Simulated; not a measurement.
Input for the program (plane-wave DFT, PAW):

```yaml
crystal:
  lattice:
    - [3.8905461621, 0.0, 0.0]
    - [0.0, 3.8905461621, 0.0]
    - [0.0, 0.0, 26.8246519086]
  atoms:
    - { symbol: C, position: [0.0, 0.0, 0.3168727046] }
    - { symbol: La, position: [0.5, 0.5, 0.3409938293] }
    - { symbol: C, position: [0.0, 0.0, 0.365114954] }
    - { symbol: C, position: [0.5, 0.5, 0.4385997336] }
    - { symbol: La, position: [0.0, 0.0, 0.4620220208] }
    - { symbol: C, position: [0.5, 0.5, 0.4871061688] }
    - { symbol: C, position: [0.0, 0.0, 0.5590658166] }
    - { symbol: La, position: [0.5, 0.5, 0.5802052558] }
    - { symbol: C, position: [0.0, 0.0, 0.6070596846] }
    - { symbol: "N", position: [0.75, 0.25, 0.6704342256] }
basis:
  ecutwfc: 420
kpoints:
  mp_grid: { grid: [8, 8, 1] }
hamiltonian:
  xc: pbesol
scf:
  occupations: { method: gaussian, width: 0.1 }
output:
  forces: true
  eigenvalues: true
  write_density: true
  write_potential: true
  elf: true
  volumetric_format: npy
relax:
  adjacent_minimum: "off"
  f_tol: 0.03
  max_steps: 70
  constraints: [{ sites: [0, 1, 2, 3] }]
efield:
  axis: 3
  dipole_correction: true
  ramp_width: 0.04
```

Command:
```bash
dft run input.yaml --threads 4 --pin off --max-ram 10240MiB --backend cpu --events-out ev --progress --plain --runs-dir out
```

Theory: DFT PBEsol, scalar-relativistic, plane waves, PAW.

Part of what the program printed, abridged:

```
Pseudopotentials: kind: paw
Pseudopotential: C, paw, valence charge 4, recommended cutoff 420 eV (normal)
Pseudopotential: La, paw, valence charge 11, recommended cutoff 420 eV (normal)
Pseudopotential: N, paw, valence charge 5, recommended cutoff 420 eV (normal)
Functional definition: PBEsol
Crystal: 10 atoms, lattice volume = 406.027 Å³
Basis set: ecut = 420 eV, 8009 PW (Γ), exchange–correlation on 54×54×360 points (8 copies of the dense FFT grid, shifted against one another)
Bands: 41, of which v1, the nominal top of the filled ones, is band 31 counted from 1 (30 counted from 0)
Symmetry: 2 space group operations
Space group: Cm (ITA 8), of the structure as read, at distance tolerance 7.4e-5 Å
k-points: 21 of 64 (time reversal used)
Initial density: superposition of atomic densities (neutral atoms: chi_scale 0, normalization atom), corrected by the library's trained network
Initial wavefunctions: pseudopotential atomic-orbital guess
Functional: x = pbesol(κ = 0.804, μ = 0.12345679), c = pbesol(β = 0.046)
SCF iter   1: F=—  HF=-20337.168671 eV  |F-HF|=—  |Δ(HF+E_count)|=         —  Δρ=3.18e-2  dr2=3.58e1  ethr=1.77e-3  p=-0.327 e·Å  D=-1.46e-1 V/Å  ΔV_dip=3.91 eV  dr2_dipole=1.46e1  V_vac-E_F(+/−)=7.52/3.62 eV  ⟨swp⟩=6.1  Hψ=4430  notcnv=0
efield: sawtooth ramp at fractional position 0.9737 (placed from the atoms, in the widest stretch of the axis that holds none; the zero of the levels goes with the place), width 0.0400; the density the first Hamiltonian is built on has a dipole p = -0.327 e·Å; the dipole correction subtracts the counter field D = -1.46e-1 V/Å, which shifts the + side's vacuum level by +3.91 eV against the − side's; the planar-averaged density in the ramp window peaks in size at 1.0e-5 e/Å³
SCF iter   2: F=—  HF=-20336.597934 eV  |F-HF|=—  |Δ(HF+E_count)|=   5.71e-1  Δρ=1.05e-2  dr2=9.96e-1  ethr=1.77e-3  p=-0.279 e·Å  D=-1.24e-1 V/Å  ΔV_dip=3.34 eV  dr2_dipole=2.98e-1  V_vac-E_F(+/−)=7.34/4.00 eV  ⟨swp⟩=3.3  Hψ=1640  notcnv=0  defer=70
SCF iter   3: F=—  HF=-20336.664900 eV  |F-HF|=—  |Δ(HF+E_count)|=   6.70e-2  Δρ=2.82e-3  dr2=8.74e-2  ethr=1.61e-3  p=-0.283 e·Å  D=-1.26e-1 V/Å  ΔV_dip=3.38 eV  dr2_dipole=3.80e-2  V_vac-E_F(+/−)=7.31/3.94 eV  ⟨swp⟩=2.9  Hψ=964  notcnv=0  defer=70
SCF iter   4: F=—  HF=-20336.663173 eV  |F-HF|=—  |Δ(HF+E_count)|=   1.73e-3  Δρ=6.12e-4  dr2=3.60e-3  ethr=1.41e-4  p=-0.286 e·Å  D=-1.28e-1 V/Å  ΔV_dip=3.42 eV  dr2_dipole=1.04e-3  V_vac-E_F(+/−)=7.33/3.91 eV  ⟨swp⟩=2.4  Hψ=1151  notcnv=0  defer=70
SCF iter   5: F=—  HF=-20336.664055 eV  |F-HF|=—  |Δ(HF+E_count)|=   8.82e-4  Δρ=4.33e-4  dr2=1.11e-3  ethr=5.81e-6  p=-0.287 e·Å  D=-1.28e-1 V/Å  ΔV_dip=3.43 eV  dr2_dipole=9.07e-5  V_vac-E_F(+/−)=7.32/3.89 eV  ⟨swp⟩=2.0  Hψ=1399  notcnv=0  defer=70
SCF iter   6: F=—  HF=-20336.664021 eV  |F-HF|=—  |Δ(HF+E_count)|=   3.44e-5  Δρ=1.45e-4  dr2=3.26e-4  ethr=1.78e-6  p=-0.287 e·Å  D=-1.28e-1 V/Å  ΔV_dip=3.43 eV  dr2_dipole=1.15e-4  V_vac-E_F(+/−)=7.32/3.89 eV  ⟨swp⟩=2.0  Hψ=1131  notcnv=0  defer=70
   ...
SCF iter   2: F=-20342.994828 eV  HF=-20342.994828 eV  |F-HF|=2.01e-8  |Δ(HF+E_count)|=   2.05e-5  Δρ=2.42e-6  dr2=2.95e-8  ethr=2.54e-11  p=-0.158 e·Å  D=-7.04e-2 V/Å  ΔV_dip=1.89 eV  dr2_dipole=6.10e-10  V_vac-E_F(+/−)=5.85/3.96 eV  ⟨swp⟩=10.9  Hψ=6599  notcnv=0
SCF 11 converged in 2 iterations: F = -20342.994828 eV  dr2 = 2.95e-8
relax step  11: F+E_penalty+E_count = -20342.99482775 eV  Δ(F+E_penalty+E_count) = +1.243e-8 eV  max|allowed force component| = 2.743e-2 eV/Å  Δτ_max = 0.0000 Å  (2 SCF iters, accepted)
WARN: The output density's exchange-correlation potential varies sharply where the density is thin. Do not read a vacuum level from v_tot or v_xc, or from such a field of the output density. On a cell that repeats whose density bears no net charge and no dipole along the vacuum's axis use v_es (v_loc + v_h of the components); under efield.dipole_correction with no amplitude use v_es + v_field, which holds any external_charges[].barrier, or the levels of the report's work_function block, which leave it out; under a non-zero efield.amplitude the vacuum is tilted and has no level; on a cell that repeats and bears such a dipole with no correction it is tilted too, and efield.dipole_correction wi ...
SCF converged after 2 iterations
Free energy (F): -20342.994828 eV
Harris-Foulkes:  -20342.994828 eV  (|F-HF|=2.01e-8)
Internal energy: -20342.980629 eV  (E = F + TS)
E sigma→0 (E₀):  -20342.987729 eV
Entropy (-TS):   -0.014198 eV (-1.420 meV/atom)
Fermi energy:    1.028082 eV
Dipole field:    D = -0.070450 V/Å  (p = -0.158079 e·Å, saw-weighted, corrected)
Work function:   Φ+ = 5.8475 eV   Φ− = 3.9577 eV
Levels:          The Fermi level and band energies are counted from a zero that moves with the ramp; work functions are not
--- Per-component energies (eV) ---
  E_band       = -662.135848
  E_kinetic    = 1226.227181
  E_local      = -41503.239428  (includes V_loc(G=0)·N_el)
  E_nonlocal   = 507.264227
  E_hartree    = 20114.959921
  E_xc         = -755.179144
  E_vxc        = -865.852383  (∫ρ·V_xc dr)
  E_paw        = -16680.373797  (= ΣΔE_a)
  E_vpaw       = -254.470460  (= ΣTr[D̂ρ^β])
  E_aug_tail   = 0.000131  (compensation charges beyond the density's cutoff)
  E_efield     = 0.005568  (sawtooth field / dipole correction)
  E_vefield    = -1.992321  (∫n·V_field dr)
  E_ewald      = 16746.691481
  E_core_change = 0.663230  (= ΣΔE_core)
  E_smearing   = -0.014198  (= −TS)
--- Forces (eV/Å), atoms counted from 1 ---
  atom   1  C     -0.01330435     0.01330435     0.01494691
  atom   2  La     0.02661791    -0.02661791     0.80342263
  atom   3  C     -0.00721279     0.00721279    -0.07111125
  atom   4  C     -0.01337588     0.01337588    -0.73339612
  atom   5  La     0.00592545    -0.00592545     0.00816041
  atom   6  C      0.00085197    -0.00085197    -0.01891089
  atom   7  C      0.00489919    -0.00489919     0.00396029
  atom   8  La     0.00076924    -0.00076924    -0.00320977
  atom   9  C      0.00297688    -0.00297688    -0.02743290
  atom  10  N     -0.00819084     0.00819084     0.02354637
--- Band table (eV; the first three rows of 21) ---
  k-point 0: bands = ["-31.7826", "-31.3224", "-31.2813", "-17.7334", "-15.6753", "-15.3149", "-15.3100", "-15.3006", "-14.9936", "-14.9635", "-14.9203", "-14.8718", "-14.6959", "-13.6751", "-13.4938", "-12.5740", "-4.9492", "-4.7717", "-4.1966", "-4.1798", "-3.8925", "-3.0159", "-2.4086", "-2.4079", "-2.2158", "-2.1750", "-2.1728", "-1.3719", "-0.8124", "-0.5799", "0.3769", "0.9577", "1.4975", "1.5665", "2.1141", "2.7621", "2.7781", "2.8930", "2.9037", "3.0121", "3.0394"]
  k-point 1: bands = ["-31.7750", "-31.3127", "-31.2745", "-17.7726", "-15.6951", "-15.5997", "-15.4127", "-15.2926", "-15.1997", "-15.0042", "-14.9260", "-14.8756", "-14.5890", "-13.3634", "-13.2372", "-12.4692", "-5.0011", "-4.8001", "-4.3600", "-4.2295", "-3.9494", "-3.0920", "-2.7066", "-2.6294", "-2.5491", "-2.4083", "-2.1500", "-1.3087", "-0.8502", "-0.5429", "0.7409", "1.2384", "1.4645", "1.6125", "2.2077", "2.6572", "2.7719", "2.8785", "3.0230", "3.0434", "3.0750"]
  k-point 2: bands = ["-31.7564", "-31.2886", "-31.2586", "-17.8803", "-16.0836", "-15.9497", "-15.5542", "-15.3825", "-15.2455", "-15.0041", "-14.8906", "-14.8458", "-14.5467", "-12.8468", "-12.7612", "-12.2228", "-5.1598", "-4.8859", "-4.6657", "-4.4076", "-4.0899", "-3.4833", "-3.2914", "-3.1051", "-2.9082", "-2.8963", "-2.1299", "-1.2669", "-0.8531", "-0.5356", "1.3539", "1.6598", "1.7932", "1.9964", "2.4894", "2.5886", "2.6807", "2.9433", "3.0344", "3.0659", "3.1482"]
--- Relaxed structure (11 steps of the walk, 11 accepted, 0 SCFs on fresh bases) ---
  F+E_penalty+E_count = -20342.99482775 eV   max|allowed force component| = 2.743e-2 eV/Å
  atoms:
    - { symbol: C, position: [0.0, 0.0, 0.31687270] }
    - { symbol: La, position: [0.49999999, 0.49999999, 0.34099382] }
    - { symbol: C, position: [0.0, 0.0, 0.365114954] }
    - { symbol: C, position: [0.49999999, 0.49999999, 0.43859973] }
    - { symbol: La, position: [-0.00495831, 0.00495831, 0.46163892] }
    - { symbol: C, position: [0.49034274, 0.50965725, 0.48667710] }
    - { symbol: C, position: [-0.00104829, 0.00104829, 0.56059991] }
    - { symbol: La, position: [0.45283924, 0.54716075, 0.58150746] }
    - { symbol: C, position: [-0.09058261, 0.09058261, 0.60679434] }
    - { symbol: N, position: [0.78104641, 0.21895358, 0.64443898] }
```

The relaxation met its thresholds.

Time: 2.9 min on 4 threads of Arm Neoverse V1, with other jobs on the host, peak memory 0.88 GiB.

Spin-orbit coupling is left out, which matters for the bands of heavy elements.
